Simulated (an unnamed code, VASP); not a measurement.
# TiSe in VASP and in the unnamed code

Contents of INCAR:

```
PREC = Accurate
ENCUT = 520
EDIFF = 1E-6
ISMEAR = 0
SIGMA = 0.05
LREAL = F
LASPH = T
NELM = 60
ALGO = Normal
ISIF = 2
LWAVE = F
LCHARG = T
ISPIN = 2
MAGMOM = 1 -1 0 0
LORBIT = 11
LMAXMIX = 4
LDAU = T
LDAUTYPE = 2
LDAUL = 2 -1
LDAUU = 8 0
LDAUJ = 0 0
LDAUPRINT = 1
GGA = PS
LELF = T
LVHAR = T
```

File KPOINTS:

```
regular mesh
0
Gamma
  4 4 6
```

File POSCAR:

```
TiSe
1.0
    3.4034008100      3.4034008100      0.0000000000
   -3.4034008100      3.4034008100      0.0000000000
    0.0000000000      0.0000000000      3.4034008100
Ti Se
2 2
Direct
    0.0000000000      0.0000000000      0.0000000000
    0.5000000000      0.5000000000      0.0000000000
    0.5000000000      0.0000000000      0.5000000000
    0.0000000000      0.5000000000      0.5000000000
```

The input input.yaml:

```yaml
crystal:
  lattice:
    - [3.40340081, 3.40340081, 0.0]
    - [-3.40340081, 3.40340081, 0.0]
    - [0.0, 0.0, 3.40340081]
  atoms:
    - { symbol: Ti, position: [0.0, 0.0, 0.0], spin: 1.0 }
    - { symbol: Ti, position: [0.5, 0.5, 0.0], spin: -1.0 }
    - { symbol: Se, position: [0.5, 0.0, 0.5] }
    - { symbol: Se, position: [0.0, 0.5, 0.5] }
hamiltonian:
  xc: pbesol
  pseudopotentials: { kind: paw }
  hubbard: { sites: [{ species: Ti, l: d, u_eff: 8.0 }] }
magnetization:
  spin_polarized: true
kpoints:
  mp_grid: { grid: [4, 4, 6] }
scf:
  occupations: { method: gaussian, width: 0.05 }
output:
  forces: true
  stress: true
  eigenvalues: true
  write_density: true
  write_potential: true
  elf: true
  volumetric_format: npy
```

The cell comes from a database or a generator and needn't be the stable form of this composition.

Alike in both runs: task single point; functional PBEsol; k mesh 4 × 4 × 6; occupations gaussian, width 0.05 eV; collinear spin, antiferromagnetic start; Hubbard terms Ti d U = 8 eV.

|  | VASP | unnamed code |
| --- | --- | --- |
| version | VASP 6.6.1 | unnamed code |
| potentials or method | VASP PAW PBE potentials, release 64 (Ti_sv, Se) | unnamed-code PAW |
| plane-wave cutoff (eV) | 520 | 420 |
| valence electrons in the cell | 36 | 56 |

The unnamed code gave:

- gap on the k mesh at the Fermi level (eV): 0.41
- least direct gap on the mesh (eV): 0.41
- pressure (GPa): 6.1
- largest component of the traceless stress (GPa): 0.15
- net moment per atom (μB): 0.00
- size of the moment on the site where the two differ most (μB): 1.71

**Question.** Which values does VASP return?

**Answer.** gap on the k mesh at the Fermi level (eV): 0.12; least direct gap on the mesh (eV): 0.14; pressure (GPa): 2.3; largest component of the traceless stress (GPa): 0.38; net moment per atom (μB): 0.00; size of the moment on the site where the two differ most (μB): 1.68.

Site moments also hang on the region over which each program counts them. The programs project onto different local orbitals, so the same U acts differently. The two sets of potentials don't hold the same shells in valence.

Caveats: the PAW data sets were made with another functional, which shifts forces and pressure a little (VASP); the magnetic or orbital state may not be the lowest (unnamed code); the PAW data sets come from PBE, with cores solved anew for the run's functional, which leaves a small shift of forces and pressure (unnamed code). The state reached can hang on the start; a lower one may exist. A k mesh can miss the band edges.

How long it took:

- unnamed code: 65 s of wall time on 2 threads of an Intel Xeon at 2.5 GHz (Skylake/Cascade Lake), started by `dft run input.yaml --threads 2 --pin off --max-ram 5632MiB --backend cpu --events-out ev --progress --plain --runs-dir out`.

Each run was timed once on a shared host, so it is rough. A time includes anything else that the run computed. The unnamed code was a development build. These times show the scale of the cost.
